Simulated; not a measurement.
**What DFT gives for La$_{4}$Se$_{3}$O$_{4}$**

```
La Se O
1.0
    -8.58418    0.00000    0.00000
     0.00000   -4.08171    0.00000
     0.00000    2.04086    6.53783
La Se O
4 3 4
Direct
  0.00000 0.00000 0.00000
  0.50000 0.01879 0.03758
  0.76387 0.68561 0.37122
  0.23613 0.68561 0.37122
  0.64453 0.35772 0.71544
  0.35547 0.35772 0.71544
  0.00000 0.31172 0.62344
  0.75540 0.08770 0.17540
  0.24460 0.08770 0.17540
  0.00000 0.58610 0.17220
  0.50000 0.61790 0.23580
```

Method: PBEsol, no spin polarisation; PAW, plane waves to 420 eV, 3×7×7 Γ-centred mesh, cold occupations (width 0.0996 eV), atoms fixed.

(1) What is the formation energy?

(2) What is the band gap?

(3) What does the stress say?

(4) Describe some of the short contacts.

(5) Where is the largest force?

(6) Which orbitals make up the band edges?

Origin: a known structure type with other elements, at an estimated volume, so it need not be a known compound. Caveats: the mesh misses a band edge that the path finds; f levels without a U or exact exchange are poorly placed.

Results:

(1) -2.89 eV an atom against the elements' usual phases (free molecules for gases, crystals otherwise, with no correction for O₂ or N₂), so it is bound against them; other compounds may still compete. Relaxing would lower it.

(2) The gap is 1.51 eV, direct at the points sampled.

(3) The pressure is -1.7 GPa (compression positive), so with the atoms held at these fractions the cell would first shrink. The principal stresses -2.5, -1.5, -1.2 GPa differ, so its shape would change too.

(4) La–O at 2.33 Å: least valence density 0.50 e/Å³ and ELF 0.24 there. Se–Se at 2.48 Å: least valence density 0.52 e/Å³ and ELF 0.61 there. Se–La at 3.20 Å: least valence density 0.18 e/Å³ and ELF 0.19 there. These are pseudo-fields; inside the PAW spheres they differ from the all-electron ones.

(5) The largest is on Se5 (and as large on other atoms): 0.25 eV/Å, components (-0.24, 0.00, -0.08). It makes 162° with the line to a nearest neighbour, Se6 at 2.48 Å, pointing away from it.

(6) Within 0.7 eV of the edges, the states project mainly on Se p (78 %) below the gap and on Se p (48 %), La d (22 %) and La f (18 %) above it.

Time and hardware: the run behind this (11 atoms in its input) took 91 s on one thread (processor not recorded). The program was a development build.
